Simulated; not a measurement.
# Cu₃Os: from a trial structure to a relaxed crystal

The calculation used DFT PBE, scalar-relativistic, plane waves, PAW.

Cu₃Os was placed on the Cu3Au (L1_2) structure type (Pm-3m, No. 221), with Os in place of Au, at a guessed volume.

Input of the last, converged step (default PAW datasets):

```yaml
crystal:
  lattice:
    - [3.6957665942, 0.0, 0.0]
    - [0.0, 3.6957665942, 0.0]
    - [0.0, 0.0, 3.6957665942]
  atoms:
    - { symbol: Cu, position: [0.0, 0.5, 0.5] }
    - { symbol: Cu, position: [0.5, 0.0, 0.5] }
    - { symbol: Cu, position: [0.5, 0.5, 0.0] }
    - { symbol: Os, position: [0.0, 0.0, 0.0] }
basis:
  ecutwfc: 420
kpoints:
  mp_grid: { grid: [12, 12, 12] }
hamiltonian:
  xc: pbe
scf:
  occupations: { method: gaussian, width: 0.1 }
output:
  forces: true
  stress: true
  eigenvalues: true
  write_density: true
  write_potential: true
  elf: true
  volumetric_format: npy
relax:
  adjacent_minimum: "off"
  f_tol: 0.01
  max_steps: 80
  cell: { stress_tol: 0.05 }
```

Launched as:

```bash
dft run input.yaml --threads 1 --pin off --max-ram 2560MiB --backend cpu --events-out ev --progress --plain --runs-dir out
```

It took 37 s on 1 thread of Arm Neoverse V1, with other jobs on the host, peak memory 0.43 GiB.

End of the output:

```
SCF converged after 8 iterations
Free energy (F): -31258.434784 eV
Harris-Foulkes:  -31258.434784 eV  (|F-HF|=0.00e0)
Internal energy: -31258.417576 eV  (E = F + TS)
E sigma→0 (E₀):  -31258.426180 eV
Entropy (-TS):   -0.017209 eV (-4.302 meV/atom)
Fermi energy:    18.371239 eV
--- Per-component energies (eV) ---
  E_band       = -1137.375914
  E_kinetic    = 1460.679891
  E_local      = -13264.271427  (includes V_loc(G=0)·N_el)
  E_nonlocal   = 1160.084075
  E_hartree    = 5843.847918
  E_xc         = -535.331128
  E_vxc        = -630.668409  (∫ρ·V_xc dr)
  E_paw        = -13992.872783  (= ΣΔE_a)
  E_vpaw       = -1550.896591  (= ΣTr[D̂ρ^β])
  E_aug_tail   = 0.000708  (compensation charges beyond the density's cutoff)
  E_ewald      = -11930.554831
  E_smearing   = -0.017209  (= −TS)
  E_closure    =  0.000000  (closes the sum)
  Σ components = -31258.434784   (vs F -31258.434784, Δ=0.00e0)
--- Forces (eV/Å), atoms counted from 1 ---
  atom   1  Cu     0.00000000     0.00000000     0.00000000
  atom   2  Cu     0.00000000     0.00000000     0.00000000
  atom   3  Cu     0.00000000     0.00000000     0.00000000
  atom   4  Os     0.00000000     0.00000000     0.00000000
  max |Σ_I F_I| component: 4.77e-29 eV/Å
--- Stress (GPa, compression-positive) ---
       -0.006286       0.000000       0.000000
        0.000000      -0.006286       0.000000
        0.000000       0.000000      -0.006286
  P = ⅓ Tr σ = -0.0063 GPa (-0.063 kbar)
--- Relaxed structure (2 steps of the walk, 2 accepted, 1 SCFs on fresh bases) ---
  F+E_penalty+E_count = -31258.43478444 eV   max|allowed force component| = 2.804e-29 eV/Å   (the final SCF, on the basis selected at the relaxed cell)
  cell:  # Å, volume = 50.4617 Å³
    - [3.695336, 0.000000, 0.000000]
    - [0.000000, 3.695336, 0.0]
    - [0.000000, 0.0, 3.695336]
  atoms:
    - { symbol: Cu, position: [0.000000, 0.5, 0.5] }
    - { symbol: Cu, position: [0.5, 0.000000, 0.5] }
    - { symbol: Cu, position: [0.5, 0.5, 0.000000] }
    - { symbol: Os, position: [0.000000, 0.000000, 0.000000] }
```

Total energies depend on the potentials used, so only differences within one code and one set of settings carry meaning.

The result has space group Pm-3m (No. 221). Around Cu lie 4 Os at 2.61 Å and 8 Cu at 2.61 Å; Os has 12 Cu at 2.61 Å.

Against the elements it lies at 0.41 eV/atom. Formation energies are uncorrected and refer to the elements' standard structures at the same level.

The k mesh leaves about 4 meV/atom of noise in metals. Spin–orbit coupling is left out.

A later test with randomly moved atoms came back to it.